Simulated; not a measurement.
## Cr₂NiSe₄: input and output

input.yaml

```yaml
crystal:
  lattice:
    - [0.0, 3.626011, 0.0]
    - [6.297809, 0.0, 0.0]
    - [-3.040686, 1.813006, -5.904524]
  atoms:
    - { symbol: Ni, position: [0.5, 0.5, 0.0] }
    - { symbol: Cr, position: [0.242, 0.7673, 0.516] }
    - { symbol: Cr, position: [0.758, 0.2327, 0.484] }
    - { symbol: Se, position: [0.87, 0.478, 0.26] }
    - { symbol: Se, position: [0.13, 0.522, 0.74] }
    - { symbol: Se, position: [0.381, 0.942, 0.238] }
    - { symbol: Se, position: [0.619, 0.058, 0.762] }
  symmetry: { tolerance: 0.0003 }
kpoints:
  mp_grid: { grid: [7, 4, 7], shift: [0, 0, 0] }
  band_path:
    path:
      - [0.0, 0.0, 0.0]
      - [0.54714096, 0.0, 0.27357048]
      - [0.45285904, 0.0, 0.72642952]
      - [0.0, 0.0, 0.5]
      - [0.0, 0.0, 0.0]
      - [0.0, -0.5, 0.5]
      - [0.4983799, -0.5, 0.74918995]
      - [0.5016201, -0.5, 0.25081005]
      - [0.0, -0.5, 0.0]
      - [0.0, 0.0, 0.0]
      - [0.5, -0.5, 0.5]
    npoints: 6
magnetization:
  spin_polarized: false
scf:
  occupations: { method: fermi_dirac }
  lower_state_search: "off"
  max_iter: 200
hamiltonian:
  pseudopotentials: { kind: paw }
  xc: r2scan
basis:
  ecutwfc: 500
  fft_grid_basis: typed
output:
  forces: true
  stress: true
  eigenvalues: true
  bader: true
  populations: true
  elf: true
  write_potential: true
  volumetric_format: npy
  dos:
    e_range: [-12, 8]
    de: 0.05
    projected: { site_lists: { Cr: [Cr], Ni: [Ni], Se: [Se] } }
checkpoint:
  read: saved_state
```

The saved state is an earlier solution for the same cell, perhaps on another mesh. 

Output (shortened):

```
Pseudopotentials: kind: paw
Pseudopotential: Ni, paw, valence charge 18, recommended cutoff 500 eV (meta_gga), Ni.paw
Pseudopotential: Cr, paw, valence charge 14, recommended cutoff 500 eV (meta_gga), Cr.paw
Pseudopotential: Se, paw, valence charge 16, recommended cutoff 500 eV (meta_gga), Se.paw
Functional definition: r2SCAN
  exchange = r2scan_x(k0 = k0, k1 = k1, a1 = a1)
  correlation = r2scan_c
Crystal: 7 atoms, lattice volume = 134.835 Å³
Basis set: ecut = 500 eV, 3447 PW (Γ), exchange–correlation on 108×192×216 points (64 copies of the dense FFT grid, shifted against one another)
Bands: 66, of which v1, the nominal top of the filled ones, is band 55 counted from 1 (54 counted from 0)
Symmetry: 4 space group operations
Space group: C2/m (ITA 12), of the structure as read, at distance tolerance 1.5e-3 Å
k-points: 60 of 196
Initial density: read from a saved state, or passed on in memory by an earlier SCF of this step, an earlier step, the calling program or the single point that the run made first
Functional: x = r2scan, c = r2scan; τ floored in thin density (d = 2e-4 eV/Å³)
SCF iter   1: F=-34523.8281 eV  Δρ=2.76e-3  dr2=2.30e-3  dr2_τ=8.95e-3
SCF iter   2: F=-34523.8305 eV  Δρ=9.13e-4  dr2=8.08e-4  dr2_τ=3.85e-5
SCF iter   3: F=-34523.8311 eV  Δρ=3.33e-4  dr2=6.76e-5  dr2_τ=8.31e-6
SCF iter   4: F=-34523.8311 eV  Δρ=2.66e-4  dr2=7.31e-5  dr2_τ=3.01e-6
SCF iter   5: F=-34523.8312 eV  Δρ=1.50e-4  dr2=1.95e-5  dr2_τ=6.70e-7
SCF iter   6: F=-34523.8312 eV  Δρ=3.68e-5  dr2=7.12e-7  dr2_τ=6.82e-8
SCF iter   7: F=-34523.8312 eV  Δρ=1.28e-5  dr2=9.29e-8  dr2_τ=7.82e-9
Free energy (F): -34523.8312 eV
Harris-Foulkes:  -34523.8312 eV  (|F-HF|=7.33e-9)
Internal energy: -34523.4308 eV  (E = F + TS)
E sigma→0 (E₀):  -34523.6310 eV
Entropy (-TS):   -0.4003 eV (-57.190 meV/atom)
Fermi energy:    10.8509 eV
--- Per-component energies (eV) ---
  E_band       = -2420.3209
  E_kinetic    = 1434.4332
  E_local      = -17217.7295  (includes V_loc(G=0)·N_el)
  E_nonlocal   = -1566.8086
  E_hartree    = 8026.0411
  E_xc         = -739.4886
  E_vxc        = -927.6731  (∫ρ·V_xc dr)
  E_paw        = -11760.7926  (= ΣΔE_a)
  E_vpaw       = -247.6586  (= ΣTr[D̂ρ^β])
  E_aug_tail   = -0.0002  (compensation charges beyond the density's cutoff)
  E_vtau       = 53.0481  (kinetic-family band-sum trace: ∫τ·v_τ [+ j·A + Jᵃ·Aᵃ] dr)
  E_ewald      = -12691.1820
  E_core_change = -7.9038  (= ΣΔE_core)
  E_smearing   = -0.4003  (= −TS)
--- Stress (GPa, compression-positive) ---
      -10.6633       0.0000      -0.0052
        0.0000     -11.1399       0.0000
       -0.0052       0.0000     -10.4029
  P = ⅓ Tr σ = -10.7354 GPa (-107.354 kbar)
--- Löwdin populations: 7 sites ---
  site symbol       q [e]
     0     Ni     17.3750
     1     Cr     13.5039
     2     Cr     13.5039
     3     Se     16.3283
     4     Se     16.3283
     5     Se     16.2717
     6     Se     16.2717
  spilling = 0.0038 (of n_electrons = 110.0000)
--- Bader charges: 7 sites ---
  site symbol  charge [e]  shift [e]
     0     Ni      0.5222     0.0049
     1     Cr      1.1417     0.0013
     2     Cr      1.1417     0.0013
     3     Se     -0.7173     0.0022
     4     Se     -0.7173     0.0022
     5     Se     -0.6855     0.0015
     6     Se     -0.6855     0.0015
```

Total energies depend on the potentials used, so only differences within one code and one set of settings carry meaning.

Origin: a known structure type with other elements, at an estimated volume, so it need not be a known compound. Caveats: no spin polarisation, so a magnetic state may lie lower.

The run behind this (7 atoms in its input) needed 3 min (wall time) on one thread (processor not recorded). The program was a development build.
